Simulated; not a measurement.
All numbers below come from an electronic-structure code, DFT PBE, scalar-relativistic, plane waves, PAW. Cutoff 420 eV, Γ-centred meshes of about 0.25 Å⁻¹ or finer for metals and 0.3 Å⁻¹ for insulators (2π included), Gaussian smearing. No spin polarisation.

These relaxed cells of Al5Cu3 all derive from the fcc lattice, more or less distorted, and differ in how Al and Cu are arranged on its sites.

Cell 1.

```cif
data_structure
_symmetry_space_group_name_H-M 'I4/mmm'
_symmetry_Int_Tables_number 139
_cell_length_a 5.5215
_cell_length_b 5.5215
_cell_length_c 7.5690
_cell_angle_alpha 90.000
_cell_angle_beta 90.000
_cell_angle_gamma 90.000
_cell_volume 230.75
loop_
_atom_site_label
_atom_site_type_symbol
_atom_site_symmetry_multiplicity
_atom_site_Wyckoff_symbol
_atom_site_fract_x
_atom_site_fract_y
_atom_site_fract_z
_atom_site_occupancy
Al1 Al 8 f 0.25000 0.25000 0.25000 1
Al2 Al 2 a 0.00000 0.00000 0.00000 1
Cu1 Cu 4 c 0.00000 0.50000 0.00000 1
Cu2 Cu 2 b 0.00000 0.00000 0.50000 1
```

Cell 2.

```cif
data_structure
_symmetry_space_group_name_H-M 'P4/mmm'
_symmetry_Int_Tables_number 123
_cell_length_a 3.9167
_cell_length_b 3.9167
_cell_length_c 7.5314
_cell_angle_alpha 90.000
_cell_angle_beta 90.000
_cell_angle_gamma 90.000
_cell_volume 115.53
loop_
_atom_site_label
_atom_site_type_symbol
_atom_site_symmetry_multiplicity
_atom_site_Wyckoff_symbol
_atom_site_fract_x
_atom_site_fract_y
_atom_site_fract_z
_atom_site_occupancy
Al1 Al 4 i 0.00000 0.50000 0.26623 1
Al2 Al 1 a 0.00000 0.00000 0.00000 1
Cu1 Cu 1 b 0.00000 0.00000 0.50000 1
Cu2 Cu 1 c 0.50000 0.50000 0.00000 1
Cu3 Cu 1 d 0.50000 0.50000 0.50000 1
```

Cell 3.

```cif
data_structure
_symmetry_space_group_name_H-M 'P4/mmm'
_symmetry_Int_Tables_number 123
_cell_length_a 2.8142
_cell_length_b 2.8142
_cell_length_c 14.4161
_cell_angle_alpha 90.000
_cell_angle_beta 90.000
_cell_angle_gamma 90.000
_cell_volume 114.17
loop_
_atom_site_label
_atom_site_type_symbol
_atom_site_symmetry_multiplicity
_atom_site_Wyckoff_symbol
_atom_site_fract_x
_atom_site_fract_y
_atom_site_fract_z
_atom_site_occupancy
Al1 Al 2 g 0.00000 0.00000 0.85457 1
Al2 Al 2 g 0.00000 0.00000 0.38155 1
Al3 Al 1 c 0.50000 0.50000 0.00000 1
Cu1 Cu 2 h 0.50000 0.50000 0.26388 1
Cu2 Cu 1 d 0.50000 0.50000 0.50000 1
```

**Question.** Rank the orderings by energy per atom.

**Answer.** Cell 3 (P4/mmm) is lowest; cell 2 (P4/mmm) lies 34 meV/atom higher and cell 1 (I4/mmm) lies 52 meV/atom higher. Cell 3, 14.3 Å³/atom, no gap on its mesh: around Al on a site of symmetry 4mm lie 4 Cu at 2.62 Å and 8 Al at 2.81–2.89 Å; around Al on a second site of symmetry 4mm lie 8 Cu at 2.61–2.62 Å and 4 Al at 2.81 Å; around Al on a site of symmetry 4/mmm lie 12 Al at 2.81–2.89 Å; Cu on a site of symmetry 4mm has 8 Al at 2.61–2.62 Å and 4 Cu at 2.81 Å; 1 more site not described. Cell 2, 14.4 Å³/atom, no gap on its mesh: Al on a site of symmetry 2mm is surrounded by 4 Cu at 2.63 Å, 6 Al at 2.77–2.80 Å and 2 Cu at 2.80 Å; around Al on a site of symmetry 4/mmm lie 4 Cu at 2.77 Å and 8 Al at 2.80 Å; Cu on its first site is surrounded by 8 Al at 2.63 Å and 4 Cu at 2.77 Å; around Cu on its second site lie 12 Al at 2.77–2.80 Å; 1 more site not described. Cell 1, 14.4 Å³/atom, no gap on its mesh: Al on a site of symmetry 2/m has 6 Al at 2.72–2.76 Å and 6 Cu at 2.72 Å; Al on a site of symmetry 4/mmm is surrounded by 8 Al at 2.72 Å and 4 Cu at 2.76 Å; Cu on a site of symmetry mmm is surrounded by 10 Al at 2.72–2.76 Å and 2 Cu at 2.76 Å; Cu on a site of symmetry 4/mmm is surrounded by 8 Al at 2.72 Å and 4 Cu at 2.76 Å. Another cell of the search lies lower still, by 69 meV/atom.

For metals, differences of a few meV/atom aren't resolved. With atoms moved at random, cell 3 came back. Cell 1 and cell 2 had no clear such test and can be saddle points. Other orderings may lie lower. Some structure types and database cells were kept out of the candidates from the start, so a known form may be missing.

Cost: 4 of the runs behind this (PBE cell relaxation; inputs of 8 atoms) took 67 s to 4.4 min of wall time each, on one thread of Arm Neoverse V2. Launch command: `dft run input.yaml --threads 1 --pin off --max-ram 2560MiB --backend cpu --events-out ev --progress --plain --runs-dir out`. The hosts were shared, so the times are rough. The program was a development build.
